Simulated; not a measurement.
**armchair WS2 nanoribbon (N = 7, bare edges): bands under strain**

Wanted: the relaxed geometry and the bands of the armchair WS2 nanoribbon (N = 7, bare edges).

Calculated with an electronic-structure code; DFT PBE, plane waves, PAW; relaxation of a wire's period, in the first sound run; inputs show where later runs differ.

## 1. The starting structure

The cell holds 21 atoms: 7 W and 14 S. Its edges and angles: a = 16.540 Å, b = 10.140 Å, c = 5.508 Å, α = 90.0°, β = 90.0°, γ = 90.0°. Vacuum lies along a and b. The structure's axis is c.

## 2. Relaxing the period

Band widths follow the bond lengths, so the wire is relaxed first. The atoms and the third cell vector are free; the box across stays fixed as vacuum. Moments are seeded so that a magnetic state can form if it lies lower. A Fermi-Dirac smearing is set since the result may be a metal. The pressure printed is a third of the stress's trace over the whole box, vacuum included; only the stress along the axis is relaxed.

input.yaml reads:

```yaml
crystal:
  lattice:
    - [16.54, 0.0, 0.0]
    - [0.0, 10.14, 0.0]
    - [0.0, 0.0, 5.5079215681]
  atoms:
    - { symbol: W, position: [0.211608222, 0.5, 0.0], spin: 0.3 }
    - { symbol: W, position: [0.403869407, 0.5, 0.0] }
    - { symbol: W, position: [0.596130593, 0.5, 0.0] }
    - { symbol: W, position: [0.788391778, 0.5, 0.0], spin: 0.3 }
    - { symbol: S, position: [0.211608222, 0.654832347, 0.333333333] }
    - { symbol: S, position: [0.211608222, 0.345167653, 0.333333333] }
    - { symbol: S, position: [0.403869407, 0.654832347, 0.333333333] }
    - { symbol: S, position: [0.403869407, 0.345167653, 0.333333333] }
    - { symbol: S, position: [0.596130593, 0.654832347, 0.333333333] }
    - { symbol: S, position: [0.596130593, 0.345167653, 0.333333333] }
    - { symbol: S, position: [0.788391778, 0.654832347, 0.333333333] }
    - { symbol: S, position: [0.788391778, 0.345167653, 0.333333333] }
    - { symbol: W, position: [0.307738815, 0.5, 0.5] }
    - { symbol: W, position: [0.5, 0.5, 0.5] }
    - { symbol: W, position: [0.692261185, 0.5, 0.5] }
    - { symbol: S, position: [0.307738815, 0.654832347, 0.833333333] }
    - { symbol: S, position: [0.307738815, 0.345167653, 0.833333333] }
    - { symbol: S, position: [0.5, 0.654832347, 0.833333333] }
    - { symbol: S, position: [0.5, 0.345167653, 0.833333333] }
    - { symbol: S, position: [0.692261185, 0.654832347, 0.833333333] }
    - { symbol: S, position: [0.692261185, 0.345167653, 0.833333333] }
magnetization:
  spin_polarized: true
kpoints:
  mp_grid: { grid: [1, 1, 15] }
scf:
  occupations: { method: fermi_dirac, width: 0.05 }
hamiltonian:
  xc: pbe
relax:
  cell: { fix: [a, b, alpha, beta, gamma] }
  max_steps: 45
  f_tol: 0.03
```

Run with:

```console
$ dft run input.yaml --threads 4 --pin off --max-ram 16384MiB --backend cpu --events-out ev --progress --plain --runs-dir out
```

Numbers of over 12 decimals in the logs are rounded to 6 here.

Output:

```text
Engine: dft, aarch64-unknown-linux-gnu
Pseudopotentials: kind: paw
Pseudopotential: W, paw, valence charge 14, recommended cutoff 420 eV (normal), W.paw
Pseudopotential: S, paw, valence charge 6, recommended cutoff 420 eV (normal), S.paw
Functional definition: PBE
  parameter kappa = 0.804
  parameter beta = 0.066725
  exchange = pbe_x(kappa = kappa, mu = beta*pi^2/3)
  correlation = pbe_c(beta = beta)
Crystal: 21 atoms, lattice volume = 923.764 Å³
Basis set: ecut = 420 eV, 18045 PW (Γ), exchange–correlation on 240×144×80 points (8 copies of the dense FFT grid, shifted against one another)
Bands: 113, of which v1, the nominal top of the filled ones, is band 91 counted from 1 (90 counted from 0)
Symmetry: 4 space group operations
Space group: Pmm2 (ITA 25), of the structure as read, at distance tolerance 9.7e-5 Å
Magnetic group: BNS 25.57 (UNI 155), of the structure as read, at distance tolerance 9.7e-5 Å
k-points: 8 of 15 (time reversal used)
Non-local potential: W, projectors of the file, l = 0: 3, l = 1: 2, l = 2: 2, l = 3: 1
Non-local potential: S, projectors of the file, l = 0: 2, l = 1: 2, l = 2: 2
PAW form: soft (Blöchl's): semilocal exchange-correlation on the pseudo side does not see the compensation charge
PAW one-centre angular grid: W, 590 points (default); XC on 64 Gauss nodes
PAW one-centre angular grid: S, 110 points (default); XC on 64 Gauss nodes
Initial density: superposition of atomic densities (neutral atoms: chi_scale 0, normalization atom)
Starting moments: Σ|m| = 0.6 μB on 2 of 21 sites
Initial wavefunctions: pseudopotential atomic-orbital guess
Functional: x = pbe(κ = 0.804, μ = 0.219515), c = pbe(β = 0.066725)
SCF iter   1: F=—  HF=-85335.685285 eV  |F-HF|=—  |Δ(HF+E_count)|=         —  Δρ=1.79e-2 (↑1.79e-2 ↓1.72e-2)  dr2=2.14e1  dr2_m=1.12e-2  M=0.028 μB ∫|m|=0.506 μB  β_m=0.30  ethr=3.10e-3  ⟨swp⟩=8.3  Hψ=8218  notcnv=0
Mixer restart at iter 1: flushing history
preconditioner: auto → Resta (q_TF=auto, 2.081 Å⁻¹)  ε∞=3.9  [insulator: Δε(μ)=0.253 eV  Ē_g=8.103 eV  σ=0.050 eV  W_gap=0.85  n_scr=142 (ndim 8)  ℏωp=13.7 eV  f_vac=0.495  D(μ)=0.60/eV (n_scr^D=0)  ε∞_Penn≈3.9  vacuum switching on, ρ_ref=4.8e-3 e/Å³]
spin=Collinear: Resta preconditioning applied to the charge; magnetization (m = ρ↑ − ρ↓) channel mixes plain (no charge-response kernel on spin).
SCF iter   2: F=—  HF=-85331.790477 eV  |F-HF|=—  |Δ(HF+E_count)|=    3.89e0  Δρ=1.04e-2 (↑1.04e-2 ↓1.04e-2)  dr2=6.10e0  dr2_m=5.05e-3  M=0.060 μB ∫|m|=0.484 μB  β_m=0.44  ethr=3.10e-3  ⟨swp⟩=3.0  Hψ=3138  notcnv=0  defer=142
SCF iter   3: F=—  HF=-85330.358426 eV  |F-HF|=—  |Δ(HF+E_count)|=    1.43e0  Δρ=4.34e-3 (↑4.13e-3 ↓4.34e-3)  dr2=7.17e-1  dr2_m=1.25e-3  M=0.111 μB ∫|m|=0.419 μB  β_m=0.60  ethr=3.10e-3  ⟨swp⟩=2.6  Hψ=2823  notcnv=0  defer=168
SCF iter   4: F=—  HF=-85330.479515 eV  |F-HF|=—  |Δ(HF+E_count)|=   1.21e-1  Δρ=1.76e-3 (↑1.76e-3 ↓1.66e-3)  dr2=2.77e-1  dr2_m=4.97e-4  M=0.081 μB ∫|m|=0.350 μB  β_m=0.55  ethr=3.94e-4  ⟨swp⟩=3.0  Hψ=3004  notcnv=0  defer=168
SCF iter   5: F=—  HF=-85330.460250 eV  |F-HF|=—  |Δ(HF+E_count)|=         —  Δρ=9.67e-4 (↑8.68e-4 ↓9.67e-4)  dr2=4.74e-2  dr2_m=1.22e-3  M=0.062 μB ∫|m|=0.239 μB  β_m=0.55  ethr=1.52e-4  ⟨swp⟩=2.4  Hψ=2687  notcnv=0  defer=166
SCF iter   6: F=—  HF=-85330.459845 eV  |F-HF|=—  |Δ(HF+E_count)|=   4.05e-4  Δρ=4.21e-4 (↑4.21e-4 ↓3.71e-4)  dr2=8.36e-3  dr2_m=4.70e-4  M=0.049 μB ∫|m|=0.194 μB  β_m=0.59  ethr=2.60e-5  ⟨swp⟩=2.0  Hψ=2677  notcnv=0  defer=166
SCF iter   7: F=—  HF=-85330.461019 eV  |F-HF|=—  |Δ(HF+E_count)|=   1.17e-3  Δρ=3.00e-4 (↑2.62e-4 ↓3.00e-4)  dr2=4.30e-3  dr2_m=2.44e-4  M=0.043 μB ∫|m|=0.164 μB  β_m=0.64  ethr=4.59e-6  ⟨swp⟩=2.1  Hψ=2748  notcnv=0  defer=164
SCF iter   8: F=—  HF=-85330.461389 eV  |F-HF|=—  |Δ(HF+E_count)|=   3.71e-4  Δρ=1.30e-4 (↑1.30e-4 ↓1.07e-4)  dr2=5.22e-4  dr2_m=6.96e-5  M=0.032 μB ∫|m|=0.116 μB  β_m=0.66  ethr=2.36e-6  ⟨swp⟩=2.5  Hψ=2478  notcnv=0  defer=148
SCF iter   9: F=—  HF=-85330.461525 eV  |F-HF|=—  |Δ(HF+E_count)|=   1.36e-4  Δρ=1.02e-4 (↑1.02e-4 ↓8.01e-5)  dr2=4.08e-4  dr2_m=3.80e-5  M=0.026 μB ∫|m|=0.092 μB  β_m=0.59  ethr=2.87e-7  ⟨swp⟩=2.0  Hψ=2682  notcnv=0  defer=148
SCF iter  10: F=—  HF=-85330.461544 eV  |F-HF|=—  |Δ(HF+E_count)|=   1.82e-5  Δρ=5.43e-5 (↑5.29e-5 ↓5.43e-5)  dr2=1.31e-5  dr2_m=2.27e-5  M=0.021 μB ∫|m|=0.074 μB  β_m=0.80  ethr=2.24e-7  ⟨swp⟩=2.1  Hψ=2304  notcnv=0  defer=148
SCF iter  11: F=—  HF=-85330.461612 eV  |F-HF|=—  |Δ(HF+E_count)|=   6.83e-5  Δρ=4.49e-5 (↑3.65e-5 ↓4.49e-5)  dr2=5.36e-5  dr2_m=1.18e-5  M=0.015 μB ∫|m|=0.054 μB  β_m=0.80  ethr=7.22e-9  ⟨swp⟩=3.0  Hψ=3858  notcnv=0  defer=148
SCF iter  12: F=—  HF=-85330.461643 eV  |F-HF|=—  |Δ(HF+E_count)|=   3.09e-5  Δρ=4.03e-5 (↑4.03e-5 ↓2.03e-5)  dr2=6.19e-5  dr2_m=5.48e-6  M=0.011 μB ∫|m|=0.037 μB  β_m=0.70  ethr=7.22e-9  ⟨swp⟩=3.0  Hψ=3473  notcnv=0  defer=148
SCF iter  13: F=—  HF=-85330.461662 eV  |F-HF|=—  |Δ(HF+E_count)|=   1.95e-5  Δρ=2.29e-5 (↑2.29e-5 ↓1.41e-5)  dr2=1.47e-5  dr2_m=2.05e-6  M=0.007 μB ∫|m|=0.023 μB  β_m=0.73  ethr=7.22e-9  ⟨swp⟩=2.6  Hψ=3333  notcnv=0  defer=148
SCF iter  14: F=—  HF=-85330.461672 eV  |F-HF|=—  |Δ(HF+E_count)|=   9.34e-6  Δρ=8.38e-6 (↑8.38e-6 ↓7.50e-6)  dr2=2.95e-6  dr2_m=3.35e-7  M=0.003 μB ∫|m|=0.009 μB  β_m=0.69  ethr=7.22e-9  ⟨swp⟩=2.8  Hψ=3239  notcnv=0  defer=148
SCF iter  15: F=—  HF=-85330.461673 eV  |F-HF|=—  |Δ(HF+E_count)|=   1.54e-6  Δρ=3.23e-6 (↑2.99e-6 ↓3.23e-6)  dr2=2.45e-7  dr2_m=5.14e-8  M=0.001 μB ∫|m|=0.003 μB  β_m=0.80  ethr=1.62e-9  ⟨swp⟩=2.9  Hψ=3394  notcnv=0  defer=148
SCF iter  16: F=—  HF=-85330.461673 eV  |F-HF|=—  |Δ(HF+E_count)|=   2.71e-7  Δρ=1.96e-6 (↑1.96e-6 ↓1.75e-6)  dr2=1.93e-7  dr2_m=1.45e-8  M=0.000 μB ∫|m|=0.001 μB  β_m=0.84  ethr=1.34e-10  ⟨swp⟩=2.8  Hψ=3329  notcnv=0  defer=148
SCF iter  17: F=—  HF=-85330.461673 eV  |F-HF|=—  |Δ(HF+E_count)|=   5.09e-8  Δρ=9.62e-7 (↑7.02e-7 ↓9.62e-7)  dr2=1.67e-8  dr2_m=4.28e-9  M=0.000 μB ∫|m|=0.001 μB  β_m=0.92  ethr=1.06e-10  ⟨swp⟩=2.0  Hψ=3042  notcnv=0  defer=148
SCF iter  18: F=—  HF=-85330.461673 eV  |F-HF|=—  |Δ(HF+E_count)|=   2.48e-8  Δρ=9.24e-7 (↑9.24e-7 ↓7.01e-7)  dr2=6.33e-8  dr2_m=1.06e-9  M=0.000 μB ∫|m|=0.000 μB  β_m=0.92  ethr=9.16e-12  ⟨swp⟩=3.0  Hψ=3367  notcnv=0  defer=148
SCF iter  19: F=—  HF=-85330.461673 eV  |F-HF|=—  |Δ(HF+E_count)|=   4.22e-9  Δρ=3.04e-7 (↑3.04e-7 ↓2.38e-7)  dr2=3.74e-9  dr2_m=3.13e-10  M=0.000 μB ∫|m|=0.000 μB  β_m=0.96  ethr=9.16e-12  ⟨swp⟩=2.0  Hψ=5261  notcnv=0
[...]
preconditioner: auto → Resta (q_TF=auto, 2.084 Å⁻¹)  ε∞=4.2  [insulator: Δε(μ)=0.384 eV  Ē_g=7.675 eV  σ=0.050 eV  W_gap=0.96  n_scr=142 (ndim 8)  ℏωp=13.8 eV  f_vac=0.514  D(μ)=0.51/eV (n_scr^D=0)  ε∞_Penn≈4.2  vacuum switching on, ρ_ref=4.3e-3 e/Å³]
spin=Collinear: Resta preconditioning applied to the charge; magnetization (m = ρ↑ − ρ↓) channel mixes plain (no charge-response kernel on spin).
SCF iter   2: F=—  HF=-85331.711849 eV  |F-HF|=—  |Δ(HF+E_count)|=   3.05e-5  Δρ=1.83e-6 (↑1.83e-6 ↓1.83e-6)  dr2=7.44e-8  dr2_m=2.27e-12  M=-0.000 μB ∫|m|=0.000 μB  β_m=0.50  ethr=8.92e-11  ⟨swp⟩=3.6  Hψ=4663  notcnv=0
SCF iter   3: F=—  HF=-85331.711849 eV  |F-HF|=—  |Δ(HF+E_count)|=   1.27e-8  Δρ=1.15e-6 (↑1.15e-6 ↓1.15e-6)  dr2=3.01e-8  dr2_m=1.46e-12  M=-0.000 μB ∫|m|=0.000 μB  β_m=0.49  ethr=4.09e-11  ⟨swp⟩=2.0  Hψ=2526  notcnv=0
SCF iter   4: F=—  HF=-85331.711849 eV  |F-HF|=—  |Δ(HF+E_count)|=   7.35e-9  Δρ=3.17e-7 (↑3.12e-7 ↓3.17e-7)  dr2=3.90e-9  dr2_m=6.76e-13  M=-0.000 μB ∫|m|=0.000 μB  β_m=0.54  ethr=1.66e-11  ⟨swp⟩=2.0  Hψ=2380  notcnv=0
SCF iter   5: F=—  HF=-85331.711849 eV  |F-HF|=—  |Δ(HF+E_count)|=   3.09e-9  Δρ=1.30e-7 (↑1.25e-7 ↓1.30e-7)  dr2=9.68e-10  dr2_m=3.16e-13  M=-0.000 μB ∫|m|=0.000 μB  β_m=0.66  ethr=2.14e-12  ⟨swp⟩=2.0  Hψ=2752  notcnv=0
SCF iter   6: F=—  HF=-85331.711849 eV  |F-HF|=—  |Δ(HF+E_count)|=  3.35e-10  Δρ=8.51e-8 (↑8.51e-8 ↓8.36e-8)  dr2=6.26e-10  dr2_m=8.82e-14  M=-0.000 μB ∫|m|=0.000 μB  β_m=0.57  ethr=1.00e-12  ⟨swp⟩=2.0  Hψ=2680  notcnv=0
SCF iter   7: F=—  HF=-85331.711849 eV  |F-HF|=—  |Δ(HF+E_count)|=  7.28e-11  Δρ=4.71e-8 (↑4.71e-8 ↓4.43e-8)  dr2=2.51e-10  dr2_m=4.49e-14  M=-0.000 μB ∫|m|=0.000 μB  β_m=0.58  ethr=1.00e-12  ⟨swp⟩=1.5  Hψ=1844  notcnv=0
SCF iter   8: F=-85331.711849 eV  HF=-85331.711849 eV  |F-HF|=7.28e-11  |Δ(HF+E_count)|=  1.46e-11  Δρ=2.22e-8 (↑2.22e-8 ↓1.98e-8)  dr2=4.30e-11  dr2_m=2.61e-14  M=-0.000 μB ∫|m|=0.000 μB  ethr=1.00e-12  ⟨swp⟩=3.7  Hψ=4355  notcnv=0
the starting moments were not kept: the SCF closed with an absolute magnetisation of 1.1e-6 μB, where they sum to 0.6 μB in size (2 sites). That is at most 0.1 of that sum. Measured as dr2_m measures the in/out step, that magnetisation stands 4.9e-14 eV from none, at or under the dr2_threshold of 2.1e-10 eV: it is no larger than a step whose dr2_m would equal this threshold.
SCF 7 converged in 8 iterations: F = -85331.711849 eV  dr2 = 4.30e-11
relax step   7: F+E_penalty+E_count = -85331.71184909 eV  Δ(F+E_penalty+E_count) = +4.676e-4 eV  max|allowed force component| = 1.392e-2 eV/Å  Δτ_max = 0.0000 Å  P = +0.024 GPa  Ω = 916.607 Å³  fix = [a, b, alpha, beta, gamma]  reactions: a -0.002, b +0.056 GPa  stress off target by 1.73e-2 GPa on what of the cell is left free  SCF on the basis re-selected at this cell (its energy is not comparable with the rows above)  (8 SCF iters)
basis re-selected at this cell: Δ(F+E_penalty+E_count) = +4.676e-4 eV, ΔP = +0.000 GPa vs the last step (what re-selecting the basis moved, of the pressure what is left beyond the Pulay correction that the steps carried, after the strain that the cell walked since its last selection, with what the two solves' SCF thresholds leave and, on support functions, any second-order correction that the steps lacked; it is no m [...]
SCF converged after 8 iterations
Magnetization: -0.0000 μB (91.0000 up, 91.0000 down)
Absolute magnetization: 0.0000 μB (∫|ρ↑−ρ↓|, with the PAW one-centre terms)
Spin contamination: 0.0000 ħ² per cell (⟨S²⟩ above its minimum at these occupations)
Per-site moments (μB) at R_I (Å): [(-1.2305050164992293e-7, 0.942025), (3.7104356645386795e-8, 0.995914), (3.7104356645386815e-8, 0.995914), (-1.2305050164992287e-7, 0.942025), (1.789902861496503e-8, 0.942025), (1.7899028743582153e-8, 0.942025), (-4.371727771077683e-9, 0.998554), (-4.371727743287008e-9, 0.998554), (-4.3717277710776815e-9, 0.998554), (-4.371727743287018e-9, 0.998554), (1.7899028614965053e-8, 0.942025) [...]
Free energy (F): -85331.711849 eV
Harris-Foulkes:  -85331.711849 eV  (|F-HF|=7.28e-11)
Internal energy: -85331.704584 eV  (E = F + TS)
E sigma→0 (E₀):  -85331.708216 eV
Entropy (-TS):   -0.007265 eV (-0.346 meV/atom)
Fermi energy:    1.724555 eV
--- Per-component energies (eV) ---
  E_band       = -3074.279041
  E_kinetic    = 4644.468128
  E_local      = -49088.646367  (includes V_loc(G=0)·N_el)
  E_nonlocal   = 404.400537
  E_hartree    = 22399.468431
  E_xc         = -3222.805396
  E_vxc        = -2888.150262  (∫ρ·V_xc dr)
  E_paw        = -68341.784894  (= ΣΔE_a)
  E_vpaw       = -945.287509  (= ΣTr[D̂ρ^β])
  E_aug_tail   = -0.000405  (compensation charges beyond the density's cutoff)
  E_ewald      = 7873.195382
  E_smearing   = -0.007265  (= −TS)
  E_closure    = 0.000000  (closes the sum)
  Σ components = -85331.711849   (vs F -85331.711849, Δ=0.00e0)
--- Forces (eV/Å), atoms counted from 1 ---
  atom   1  W      0.00232725     0.00000000    -0.00961879
  atom   2  W     -0.00224406     0.00000000     0.01391513
  atom   3  W      0.00224406     0.00000000     0.01391513
  atom   4  W     -0.00232725     0.00000000    -0.00961879
  atom   5  S     -0.00000088     0.01222034     0.00258100
  atom   6  S     -0.00000088    -0.01222034     0.00258100
  atom   7  S      0.00409943     0.00569018    -0.00973353
  atom   8  S      0.00409943    -0.00569018    -0.00973353
  atom   9  S     -0.00409943     0.00569018    -0.00973353
  atom  10  S     -0.00409943    -0.00569018    -0.00973353
  atom  11  S      0.00000088     0.01222034     0.00258100
  atom  12  S      0.00000088    -0.01222034     0.00258100
  atom  13  W     -0.00828123     0.00000000     0.01188623
  atom  14  W      0.00000000     0.00000000    -0.01054643
  atom  15  W      0.00828123     0.00000000     0.01188623
  atom  16  S      0.00055505    -0.00451041     0.00289999
  atom  17  S      0.00055505     0.00451041     0.00289999
  atom  18  S     -0.00000000    -0.00256952    -0.00240556
  atom  19  S     -0.00000000     0.00256952    -0.00240556
  atom  20  S     -0.00055505    -0.00451041     0.00289999
  atom  21  S     -0.00055505     0.00451041     0.00289999
  max |Σ_I F_I| component: 2.54e-6 eV/Å
--- Stress (GPa, compression-positive) ---
       -0.002209       0.000000       0.000000
        0.000000       0.055873       0.000000
        0.000000       0.000000       0.017267
  P = ⅓ Tr σ = 0.0236 GPa (0.236 kbar)
--- Relaxed structure (6 steps of the walk, 6 accepted, 1 SCFs on fresh bases) ---
  F+E_penalty+E_count = -85331.71184909 eV   max|allowed force component| = 1.392e-2 eV/Å   (the final SCF, on the basis selected at the relaxed cell)
  cell:  # Å, volume = 916.6074 Å³
    - [16.54, 0.0, 0.0]
    - [0.0, 10.14, 0.0]
    - [0.0, 0.0, 5.465248]
  atoms:
    - { symbol: W, position: [0.226588, 0.5, 0.030843] }
    - { symbol: W, position: [0.402828, 0.5, -0.00739397] }
    - { symbol: W, position: [0.597172, 0.5, -0.00739397] }
    - { symbol: W, position: [0.773412, 0.5, 0.030843] }
    - { symbol: S, position: [0.204515, 0.656704, 0.323437] }
    - { symbol: S, position: [0.204515, 0.343296, 0.323437] }
    - { symbol: S, position: [0.401498, 0.651798, 0.334443] }
    - { symbol: S, position: [0.401498, 0.348202, 0.334443] }
    - { symbol: S, position: [0.598502, 0.651798, 0.334443] }
    - { symbol: S, position: [0.598502, 0.348202, 0.334443] }
    - { symbol: S, position: [0.795485, 0.656704, 0.323437] }
    - { symbol: S, position: [0.795485, 0.343296, 0.323437] }
    - { symbol: W, position: [0.301270, 0.5, 0.510126] }
    - { symbol: W, position: [0.5, 0.5, 0.501994] }
    - { symbol: W, position: [0.698730, 0.5, 0.510126] }
    - { symbol: S, position: [0.308540, 0.661616, 0.824364] }
    - { symbol: S, position: [0.308540, 0.338384, 0.824364] }
    - { symbol: S, position: [0.5, 0.655840, 0.834275] }
    - { symbol: S, position: [0.5, 0.344160, 0.834275] }
    - { symbol: S, position: [0.691460, 0.661616, 0.824364] }
    - { symbol: S, position: [0.691460, 0.338384, 0.824364] }
```

The job ended after 7.4 min (4 threads of Arm Neoverse V2, shared host; peak memory 2.8 GiB).

The steps of the relaxation:

| step | energy less that of the first step (eV) | largest force component (eV/Å) | pressure (GPa) | volume (Å³) |
| --- | --- | --- | --- | --- |
| 1 | 0.0000 | 2.3778 | -1.14 | 923.76 |
| 2 | -1.0297 | 0.6486 | 0.24 | 915.19 |
| 3 | -1.2265 | 0.2337 | 0.17 | 916.73 |
| 4 | -1.2434 | 0.1094 | 0.06 | 915.99 |
| 5 | -1.2502 | 0.0499 | -0.01 | 916.80 |
| 6 | -1.2506 | 0.0139 | 0.02 | 916.61 |
| 7* | -1.2502 | 0.0139 | 0.02 | 916.61 |

Relaxation steps marked * repeat the geometry before them on a plane-wave basis chosen anew for their cell, so energy and pressure can jump there.

Forces are held to the 4 operations that the run works with; a distortion that breaks them can't arise in this run.

| cell as run | before | after | change |
| --- | --- | --- | --- |
| c (Å) | 5.508 | 5.465 | -0.8 % |

The atoms that moved most (Å, along periodic axes as changes of fractional coordinates times the final cell, across vacuum about the mean position):

| atom | dx | dy | dz | length |
| --- | --- | --- | --- | --- |
| W4 | -0.248 | 0.000 | 0.169 | 0.300 |
| W1 | 0.248 | 0.000 | 0.169 | 0.300 |
| S12 | 0.117 | -0.019 | -0.054 | 0.131 |
| S11 | 0.117 | 0.019 | -0.054 | 0.131 |
| S6 | -0.117 | -0.019 | -0.054 | 0.131 |
| S5 | -0.117 | 0.019 | -0.054 | 0.131 |
| W13 | -0.107 | 0.000 | 0.055 | 0.120 |
| W15 | 0.107 | 0.000 | 0.055 | 0.120 |

This step gave:

- energy at zero smearing: -85331.7082 eV
- cell length along the wire: 5.465 Å

The cell's length comes to 5.465 Å with no moment.

(Part 1 of 3 ends here.)

[Logs are printed without paths, hosts, clocks, repeated set-up lines and the standing remarks that a program may print on its own settings, such as how far it seeks lower states.]

[Hosts, paths, dates, database ids (printed as entryN), source tags and the programs' standing remarks are cut or masked in the printed files.]
